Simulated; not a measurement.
input.yaml

```yaml
crystal:
  lattice:
    - [-2.1234371453, 1.970050183, 1.4004722563]
    - [1.970050183, -2.1234371453, 1.4004722563]
    - [2.6903736682, 2.6903736682, -1.6814007588]
  atoms:
    - { symbol: Cr, position: [0.9874097015, 0.0125902985, 1.0], spin: 3.025 }
    - { symbol: Cr, position: [0.7625902985, 0.2374097015, 0.5], spin: -3.025 }
hamiltonian:
  xc: r2scan
  pseudopotentials:
    kind: paw
    paw:
      Cr: "pseudopotentials/Cr.paw"
basis:
  ecutwfc: 500
  fft_grid_basis: typed
kpoints:
  mp_grid: { grid: [15, 15, 10], shift: [0, 0, 0] }
magnetization:
  spin_polarized: true
scf:
  occupations: { method: fermi_dirac, width: 0.05 }
  lower_state_search: "off"
output:
  stress: true
```

Output

```
Engine: dft, x86_64-unknown-linux-gnu
Pseudopotentials: kind: paw
Pseudopotential: Cr, paw, valence charge 14, recommended cutoff 500 eV (meta_gga) 
Functional definition: r2SCAN
  parameter k0 = 0.174
  parameter k1 = 0.065
  parameter a1 = 4.9479
  exchange = r2scan_x(k0 = k0, k1 = k1, a1 = a1)
  correlation = r2scan_c
Crystal: 2 atoms, lattice volume = 29.791 Å³
Basis set: ecut = 500 eV, 759 PW (Γ), exchange–correlation on 96×96×128 points (64 copies of the dense FFT grid, shifted against one another)
Bands: 22, of which v1, the nominal top of the filled ones, is band 14 counted from 1 (13 counted from 0)
Symmetry: 2 space group operations
Space group: C2 (ITA 5), of the structure as read, at distance tolerance 3.1e-5 Å
Magnetic group: BNS 15.88 (UNI 95), of the structure as read, at distance tolerance 3.1e-5 Å
k-points: 608 of 2250 (time reversal used)
Non-local potential: Cr, projectors of the file, l = 0: 3, l = 1: 2, l = 2: 3, l = 3: 1
PAW form: soft (Blöchl's): semilocal exchange-correlation on the pseudo side does not see the compensation charge
PAW frozen core: Cr, regenerated for the run's functional (the file was generated under x = pbe(κ = 0.804, μ = 0.2195149727645171), c = pbe(β = 0.06672455060314922))
PAW one-centre angular grid: Cr, 590 points (default); XC on 160 Gauss nodes
Initial density: superposition of atomic densities (chi_scale 0.1, normalization cell)
Starting moments: Σ|m| = 6.05 μB on 2 of 2 sites
Starting magnetic order: antiferromagnet; an inversion exchanges its spin sublattices: spin-degenerate at every k-point
Initial wavefunctions: pseudopotential atomic-orbital guess
Functional: x = r2scan, c = r2scan; τ floored in thin density (d = 2e-4 eV/Å³)
SCF iter   1: F=-6760.015415 eV  HF=-6765.493451 eV  |F-HF|=5.48e0  |Δ(HF+E_count)|=         —  Δρ=8.56e-2 (↑8.56e-2 ↓8.56e-2)  dr2=7.21e0  dr2_τ=3.23e-2  dr2_m=1.77e-1  M=0.000 μB ∫|m|=4.829 μB  β_m=0.30  ethr=3.10e-3  ⟨swp⟩=3.9  Hψ=99960  notcnv=0
SCF iter   2: F=-6763.417688 eV  HF=-6764.006334 eV  |F-HF|=5.89e-1  |Δ(HF+E_count)|=    1.49e0  Δρ=3.65e-2 (↑3.65e-2 ↓3.65e-2)  dr2=1.47e0  dr2_τ=1.52e-2  dr2_m=3.01e-2  M=0.000 μB ∫|m|=5.508 μB  β_m=0.30  ethr=3.10e-3  ⟨swp⟩=2.3  Hψ=61525  notcnv=0  defer=2300
Mixer restart at iter 2: flushing history
spin-set hold released at iteration 2 (the charge has settled, or the pull on large starting moments outlasts its swing): the magnetisation degrees of freedom join the quasi-Newton model from the next iteration; the mixer history was flushed
SCF iter   3: F=-6764.066500 eV  HF=-6763.974389 eV  |F-HF|=9.21e-2  |Δ(HF+E_count)|=   3.19e-2  Δρ=3.05e-2 (↑3.05e-2 ↓3.05e-2)  dr2=1.10e-1  dr2_τ=8.42e-3  dr2_m=2.09e-1  M=-0.000 μB ∫|m|=5.917 μB  β_m=0.30  ethr=3.10e-3  ⟨swp⟩=2.3  Hψ=50724  notcnv=0  defer=2312  κ⁻¹=1.0e0(r=1)
SCF iter   4: F=-6764.107135 eV  HF=-6764.041899 eV  |F-HF|=6.52e-2  |Δ(HF+E_count)|=   6.75e-2  Δρ=2.67e-2 (↑2.67e-2 ↓2.67e-2)  dr2=3.91e-2  dr2_τ=4.67e-3  dr2_m=1.74e-1  M=0.000 μB ∫|m|=6.068 μB  β_m=0.30  ethr=3.93e-4  ⟨swp⟩=2.0  Hψ=40302  notcnv=0  defer=2312  κ⁻¹=1.3e-2(r=2)
```

The run was cut off at its time limit.

Run time: the r2SCAN equation of state behind this (2 atoms in its input) was stopped at its time limit after 98 s of wall time on one thread of Intel Xeon Platinum 8259CL (Skylake/Cascade Lake). The command was `dft run input.yaml --threads 1 --pin off --max-ram 3584MiB --backend cpu --events-out ev --progress --plain --runs-dir out`. The host was shared, so the time is rough. The program was a development build.
